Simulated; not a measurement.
Theory: DFT PBE, scalar-relativistic, plane waves, PAW. Settings: cutoff 420 eV, Γ-centred meshes spaced at most about 0.3 Å⁻¹ (2π included), Gaussian smearing. No spin polarisation in the final relaxations.

Formation energies are uncorrected and refer to the elements' standard structures at the same level.

A relaxed structure of Al3GaSb4 has 30.15 Å³/atom, −0.169 eV/atom against the elements, a gap of 0.40 eV on its mesh:

```yaml
crystal:
  lattice:
    - [6.22477, 0.00000, 0.00000]
    - [0.00000, 6.22477, 0.00000]
    - [0.00000, 0.00000, 6.22477]
  atoms:
    - { symbol: Al, position: [0.50000, 0.00000, 0.00000] }
    - { symbol: Al, position: [0.00000, 0.00000, 0.50000] }
    - { symbol: Al, position: [0.00000, 0.50000, 0.00000] }
    - { symbol: Ga, position: [0.50000, 0.50000, 0.50000] }
    - { symbol: Sb, position: [0.24990, 0.75010, 0.24990] }
    - { symbol: Sb, position: [0.24990, 0.24990, 0.75010] }
    - { symbol: Sb, position: [0.75010, 0.75010, 0.75010] }
    - { symbol: Sb, position: [0.75010, 0.24990, 0.24990] }
```

Task: In takes the place of Ga on the same sites, and the cell is relaxed. What changes?

Result: Al3InSb4 has a = 6.323 Å: 31.60 Å³/atom, −0.152 eV/atom against the elements, a gap of 0.79 eV on its mesh. The volume per atom changes by +4.8 % and the formation energy by +0.018 eV/atom (from unrounded values). The gap widens by 0.39 eV. Covalent radii: Ga 1.22 Å, In 1.42 Å; electronegativities 1.81 and 1.78. The cell follows the size of the atom. Al has 4 Sb at 2.71 Å; around In lie 4 Sb at 2.83 Å; around Sb lie 3 Al at 2.71 Å and 1 In at 2.83 Å.

Space group P-43m (No. 215). a = 6.323 Å, b = 6.323 Å, c = 6.323 Å, α = 90.00°, β = 90.00°, γ = 90.00°
| atom | site | symmetry | x | y | z |
| --- | --- | --- | --- | --- | --- |
| Al | 3c | -42.m | 0.5000 | 0.5000 | 0.0000 |
| In | 1a | -43m | 0.0000 | 0.0000 | 0.0000 |
| Sb | 4e | .3m | 0.7413 | 0.7413 | 0.7413 |

The two cells were relaxed from separate starts that ended on the same group and sites; neither need be the stable form of its compound. Spin–orbit coupling, which can matter for Sb, is left out. Kohn–Sham gaps at this level usually fall short of measured ones. The missing spin–orbit coupling can work the other way here.

Of two of the runs behind this (PBE cell relaxation; inputs of 8 atoms), the shorter needed 14 s of wall time and the longer 64 s, on one thread of AMD EPYC 9R45 (Zen 5) or Intel Xeon Platinum 8259CL (Skylake/Cascade Lake). Launch command: `dft run input.yaml --threads 1 --pin off --max-ram 2560MiB --backend cpu --events-out ev --progress --plain --runs-dir out`. The hosts were shared with other jobs. The program was a development build.
